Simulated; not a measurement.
## Ga2AsN (ordering on zincblende): the band gap by level of theory

All numbers come from an electronic-structure code. Values at 0 K without nuclear motion; no magnetic order is allowed, and the phase may be a hypothetical one.

Structure: Ga2AsN as one 8-atom ordering (R3m) on the zincblende lattice, at its r2SCAN minimum. The symmetry is R3m (No. 160, trigonal); a = 3.597 Å, c = 35.752 Å in the conventional setting, 16.69 Å³ an atom. Around N lie 4 Ga at 1.94–2.15 Å; around N lie 4 Ga at 1.94–2.14 Å; around As lie 4 Ga at 2.32–2.45 Å; around As lie 4 Ga at 2.34–2.40 Å; around Ga lie 4 N at 1.94–2.15 Å; around Ga lie 3 N at 2.14 Å and 1 As at 2.45 Å; around Ga lie 4 As at 2.32–2.40 Å; around Ga lie 1 N at 1.94 Å and 3 As at 2.34 Å.

```xyz
8
Lattice="1.7984 1.0383 11.9172 -1.7984 1.0383 11.9172 0.0000 -2.0767 11.9172" Properties=species:S:1:pos:R:3 pbc="T T T"
N     0.0000    0.0000    0.2317
N     0.0000    0.0000   26.5460
As    0.0000    0.0000   17.6079
As    0.0000    0.0000    9.1362
Ga    0.0000    0.0000   24.6073
Ga    0.0000    0.0000   15.1582
Ga    0.0000    0.0000    6.7351
Ga    0.0000    0.0000   34.0462
```

Gaps on the r2SCAN cell, each the least over its mesh and the special points:

| level | k mesh | gap (eV) | kind | edges | least direct gap (eV) |
| --- | --- | --- | --- | --- | --- |
| PBE | 8×8×8 | none (overlap 0.26) | – | – | – |
| PBE+SOC | 8×8×8 | none (overlap 0.25) | – | – | – |
| r2SCAN | 8×8×8 | none (overlap 0.38) | – | – | – |

All runs use a smearing of 0.02 eV.
Wave cutoffs: 420 eV, 500 eV (r2SCAN).
Points off the special ones are mesh points or PBE's searched band edges, reused at the other levels.

r2SCAN gives no gap: the lowest nominally empty band dips 0.38 eV below the top of the last filled one (its bottom at L–Γ (0.70 of the way from L), the top at Γ), so the cell is a metal or semimetal at this level. PBE+SOC gives no gap: the lowest nominally empty band dips 0.25 eV below the top of the last filled one (its bottom at L–Γ (0.70 of the way from L), the top at Γ), so the cell is a metal or semimetal at this level.

No level opens a gap, but no hybrid is among them, and semilocal functionals can close a real gap.

Only the levels marked +SOC include spin-orbit coupling.
